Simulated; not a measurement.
## A sheet of InPCl$_{2}$ under strain

A free-standing layer, 4 atoms in a cell of 4.254 × 4.254 Å at 120° (chair type), 5.22 Å between its outer nuclei, built from a prototype, its stability not tested in these runs. The program: PBE+D3(BJ), PAW, 420 eV, 9×9×1 mesh. It is strained by x per cent equally along both axes, atoms relaxed; y is the tensile stress along x per length. The small cell can't ripple, as a free sheet would under compression.

| x (%) | y (N/m) |
| --- | --- |
| -4.0 | -2.14 |
| -2.0 | -0.99 |
| 0.0 | 0.00 |
| 2.0 | 0.83 |
| 4.0 | 1.51 |
| 7.0 | ? |

Q: Fit y = c1 x + c2 x² to the other rows, give the stiffness, and predict the missing row.

A: Least squares on the rows shown. y = 0.4560 x − 0.01971 x². The stiffness C11 + C12 is 100 c1 = 46 N/m, and the parabola would peak at x = 12 %, far outside the rows, so that is no strength. At x = 7.0 the fit asked for gives 2.23 N/m. The run gave 2.28 N/m, so the fit is 0.05 N/m too low, a small miss on the scale of the series. The form still works here, 38 % of the fitted range beyond its end.

Wall-clock times with 4 atoms in the input, where recorded: PBE+D3(BJ) cell relaxation, 51 s; PBE+D3(BJ) relaxation (5 runs), 70 s to 2.3 min each. They ran on one thread (processor not recorded). Each time covers all that its run computed. The program was a development build.
